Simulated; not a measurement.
Wanted: the native input for a run.

* Task: band structure
* Functional: HSE03
* Potentials or basis: built-in PAW
* Cutoff: 420 eV (not typed: the program's choice for these potentials)
* k mesh: 5 × 5 × 5
* Occupations: fermi-dirac, width 0.05 eV
* Spin: no spin polarisation
* Path: [["G", "X", "W", "K", "G", "L", "U", "W", "L", "K"], ["U", "X"]]
* Points for each segment of the path: 4

GaF:

```
CELL_PARAMETERS angstrom
0.00000 2.57696 2.57696
2.57696 0.00000 2.57696
2.57696 2.57696 0.00000
ATOMIC_POSITIONS crystal
Ga 0.25000 0.25000 0.25000
F 0.00000 0.00000 0.00000
```

The cell was built by a generator and needn't be a form met in nature.

One way to write it, as run:

input

```
crystal:
  lattice:
    - [0.0, 2.57696028, 2.57696028]
    - [2.57696028, 0.0, 2.57696028]
    - [2.57696028, 2.57696028, 0.0]
  atoms:
    - { symbol: Ga, position: [0.25, 0.25, 0.25] }
    - { symbol: F, position: [0.0, 0.0, 0.0] }
hamiltonian:
  xc: { exchange: pbe, correlation: pbe, exx: { coeff: 0.25, omega: 0.3 } }
  pseudopotentials: { kind: paw }
kpoints:
  mp_grid: { grid: [5, 5, 5] }
  band_path:
    path:
      - [[0.0, 0.0, 0.0], [0.5, 0.0, 0.5], [0.5, 0.25, 0.75], [0.375, 0.375, 0.75], [0.0, 0.0, 0.0], [0.5, 0.5, 0.5], [0.625, 0.25, 0.625], [0.5, 0.25, 0.75], [0.5, 0.5, 0.5], [0.375, 0.375, 0.75]]
      - [[0.625, 0.25, 0.625], [0.5, 0.0, 0.5]]
    npoints: 4
scf:
  occupations: { method: fermi_dirac, width: 0.05 }
  n_extra_bands: 6
output:
  forces: true
  stress: true
  eigenvalues: true
  fatbands: false
```

It gave:

* Pressure: 14.1 GPa
* Band gap along the path: 1.16 eV, direct

Caveat: the k mesh is coarse (spacing up to 0.42 Å⁻¹), so the values aren't converged, least of all with exact exchange; the PAW data sets come from PBE, with cores solved anew for the run's functional, which leaves a small shift of forces and pressure; the thresholds are loose for stress.

Run time: 47 s on 1 × NVIDIA H100 80GB HBM3 with 2 threads of AMD EPYC 7R13 Processor (Zen 3), on a shared host, peak memory 1.6 GiB.
